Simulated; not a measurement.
# Ni, bcc: geometry optimisation

All numbers below come from DFT, BLYP, plane waves (420 eV) with PAW, scalar-relativistic. The PAW files were generated under PBE, with cores re-solved for the functional.

k-point mesh 11×11×11, Fermi-Dirac smearing 0.05 eV, starting moments 0.80, -0.80 μB. Cell and atoms relax.

Starting structure:

```cif
data_structure
_symmetry_space_group_name_H-M 'P 1'
_symmetry_Int_Tables_number 1
_cell_length_a 2.7969
_cell_length_b 2.7969
_cell_length_c 2.7969
_cell_angle_alpha 90.000
_cell_angle_beta 90.000
_cell_angle_gamma 90.000
_cell_volume 21.88
loop_
_atom_site_label
_atom_site_type_symbol
_atom_site_fract_x
_atom_site_fract_y
_atom_site_fract_z
_atom_site_occupancy
Ni1 Ni 0.00000 0.00000 0.00000 1
Ni2 Ni 0.50000 0.50000 0.50000 1
```

**Question.** What cell does the relaxation end in?

**Answer.** Im-3m with a = 2.840 Å; 11.46 Å³ per atom against 10.94 at the start (4.7 %).

**Question.** How much energy does the relaxation gain?

**Answer.** 13.4 meV per atom.

Path of the relaxation (the plane waves are chosen anew near the end, which can shift the energy a little):

| step | E − E(final) (meV/atom) | V (Å³/atom) | P (GPa) | max force (eV/Å) |
| --- | --- | --- | --- | --- |
| 0 | 13.39 | 10.940 | 8.71 | 0.000 |
| 1 | 3.52 | 11.189 | 4.20 | 0.000 |
| 2 | 0.27 | 11.431 | 0.32 | 0.000 |
| 3 | 0.25 | 11.452 | 0.01 | 0.000 |
| 4 | 0.00 | 11.452 | 0.05 | 0.000 |
| 5 | 0.00 | 11.455 | 0.00 | 0.000 |
| 6 | 0.00 | 11.455 | 0.00 | 0.000 |

**Question.** Which magnetic state does it end in?

**Answer.** non-magnetic.

Timing: the BLYP relaxation behind this (2 atoms in its input) took 9.1 s on 2 threads of Arm Neoverse V2. The host was shared with other jobs. The program was a development build.
